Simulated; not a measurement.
## Relaxing RbFe

These are results of DFT r2SCAN, scalar-relativistic, plane waves, PAW, not measurements. Cutoff 500 eV, Γ-centred k mesh, Gaussian smearing, collinear spin, first started from parallel moments.

RbFe was placed on the nickel arsenide structure type (P6_3/mmc, No. 194), with Rb in place of Ni, Fe in place of As, at a guessed volume.

```xyz
4
Lattice="4.2616 0.0000 0.0000 -2.1308 3.6907 0.0000 0.0000 0.0000 6.0880" Properties=species:S:1:pos:R:3 pbc="T T T"
Rb    0.0000    0.0000    0.0000
Rb    0.0000    0.0000    3.0440
Fe    0.0000    2.4604    1.5220
Fe    2.1308    1.2302    4.5660
```

Steps on the 6×6×4 mesh (4 atoms). 12 of 31 steps are shown, and the free energy counts from the last. Trial steps that were taken back and renewals of the plane-wave basis can be among the rows.

```tsv
step	ΔF (meV/atom)	V (Å³/atom)	P (GPa)
1	1030.1	23.94	14.70
4	486.2	35.44	3.04
6	417.8	41.87	0.26
9	376.4	44.26	0.49
12	342.8	46.76	-0.03
15	297.1	44.54	-0.39
17	247.9	38.85	-0.58
20	167.0	29.69	-1.08
23	132.9	25.36	0.68
26	64.6	25.15	2.81
28	15.6	25.99	1.23
31	0.0	26.99	0.09
```

Steps on the 18×18×4 mesh (4 atoms). 5 of 6 steps are shown, and the free energy counts from the last.

```tsv
step	ΔF (meV/atom)	V (Å³/atom)	P (GPa)
1	18.7	26.99	0.47
2	10.5	27.25	0.42
3	4.4	28.25	0.61
4	1.3	29.12	-0.07
6	0.0	28.99	0.01
```

A final relaxation ran on a 18×18×4 mesh. The relaxed crystal, P6_3/mmc (No. 194):

```cif
data_structure
_symmetry_space_group_name_H-M 'P6_3/mmc'
_symmetry_Int_Tables_number 194
_cell_length_a 3.3723
_cell_length_b 3.3723
_cell_length_c 11.7735
_cell_angle_alpha 90.000
_cell_angle_beta 90.000
_cell_angle_gamma 120.000
_cell_volume 115.96
loop_
_atom_site_label
_atom_site_type_symbol
_atom_site_symmetry_multiplicity
_atom_site_Wyckoff_symbol
_atom_site_fract_x
_atom_site_fract_y
_atom_site_fract_z
_atom_site_occupancy
Rb1 Rb 2 a 0.00000 0.00000 0.00000 1
Fe1 Fe 2 c 0.33333 0.66667 0.25000 1
```

| Property | Result |
| --- | --- |
| Volume per atom | 28.99 Å³ |
| Density | 4.05 g/cm³ |
| Energy over the elements | 1.49 eV/atom |
| Gap on the 18×18×4 mesh | 0 eV (a metal) |
| Net moment per atom | 1.53 μB |
| Largest site moment | 3.35 μB |

Energies over the elements count from the elements' standard structures at the same level, with no empirical corrections.

The final run used a 18×18×4 mesh on its 4-atom cell and 0.10 eV smearing. The k mesh leaves about 4 meV/atom of noise in metals. The magnetic state reached may not be the lowest.

Symmetry constrained the relaxation, so the result can be a saddle point.

Cost: 4 runs of about 25 core-minutes in all, on Intel Xeon 6975P-C (Granite Rapids) (shared hosts).